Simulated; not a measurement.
Method: DFT PBE, scalar-relativistic, plane waves, PAW. All cells share a 420 eV cutoff and Γ-centred k meshes spaced at most about 0.3 Å⁻¹ (2π included). No spin polarisation.

Each guess is relaxed in cell and atoms at zero pressure, on a coarse mesh first where it starts far from rest and then on a converged one. The steps can't lower the symmetry of the start, but it can rise. Energies are static (0 K, no zero-point motion).

Two unrelaxed guesses for Al₅GaP₆:

A.

```yaml
crystal:
  lattice:
    - [6.41689, 0.00000, 0.00000]
    - [-3.20845, 5.55719, 0.00000]
    - [0.00000, 0.00000, 6.08098]
  atoms:
    - { symbol: Al, position: [0.33333, 0.33333, 0.00007] }
    - { symbol: Al, position: [0.00000, 0.66667, 0.00007] }
    - { symbol: Al, position: [0.66667, 0.00000, 0.00007] }
    - { symbol: Al, position: [0.66667, 0.33333, 0.50007] }
    - { symbol: Al, position: [0.33333, 0.66667, 0.50007] }
    - { symbol: Ga, position: [0.00000, 0.00000, 0.50007] }
    - { symbol: P, position: [0.33333, 0.33333, 0.37493] }
    - { symbol: P, position: [0.00000, 0.66667, 0.37493] }
    - { symbol: P, position: [0.66667, 0.00000, 0.37493] }
    - { symbol: P, position: [0.66667, 0.33333, 0.87493] }
    - { symbol: P, position: [0.33333, 0.66667, 0.87493] }
    - { symbol: P, position: [0.00000, 0.00000, 0.87493] }
```

B.

```yaml
crystal:
  lattice:
    - [3.71113, 0.00000, 0.00000]
    - [0.00000, 3.71113, 0.00000]
    - [0.00000, 0.00000, 15.74498]
  atoms:
    - { symbol: Al, position: [0.50000, 0.50000, 0.83333] }
    - { symbol: Al, position: [0.00000, 0.00000, 0.66667] }
    - { symbol: Al, position: [0.50000, 0.50000, 0.50000] }
    - { symbol: Al, position: [0.00000, 0.00000, 0.33333] }
    - { symbol: Al, position: [0.50000, 0.50000, 0.16667] }
    - { symbol: Ga, position: [0.00000, 0.00000, 0.00000] }
    - { symbol: P, position: [0.50000, 0.00000, 0.75000] }
    - { symbol: P, position: [0.00000, 0.50000, 0.58333] }
    - { symbol: P, position: [0.50000, 0.00000, 0.41667] }
    - { symbol: P, position: [0.00000, 0.50000, 0.25000] }
    - { symbol: P, position: [0.50000, 0.00000, 0.08333] }
    - { symbol: P, position: [0.00000, 0.50000, 0.91667] }
```

Question: Do they relax into the same structure? If not, which is lower?

Answer: No. B ends lower, by 5 meV/atom. A: P31m at 18.1 Å³/atom → P31m at 20.9 Å³/atom; B: P-4m2 at 18.1 Å³/atom → P-4m2 at 20.9 Å³/atom. Counting P atoms around Al and Ga (those within 1.25 times the shortest such distance or 1.15 times the sum of covalent radii), the end of A and the end of B both have Al 4, Ga 4. End of A. Conventional cell: a = 6.732 Å, c = 6.386 Å. Around Al on a site of symmetry m lie 4 P at 2.38–2.39 Å; around Ga lie 4 P at 2.39–2.40 Å; P on a site of symmetry m has 3 Al at 2.38–2.39 Å and 1 Ga at 2.39 Å; 3 more sites not described. End of B. Conventional cell: a = 3.894 Å, c = 16.518 Å. Al on a site of symmetry 2mm is surrounded by 4 P at 2.38 Å; around Ga lie 4 P at 2.39 Å; P on its first site has 4 Al at 2.38 Å; 4 more sites not described.

Ends held by symmetry can be saddle points.
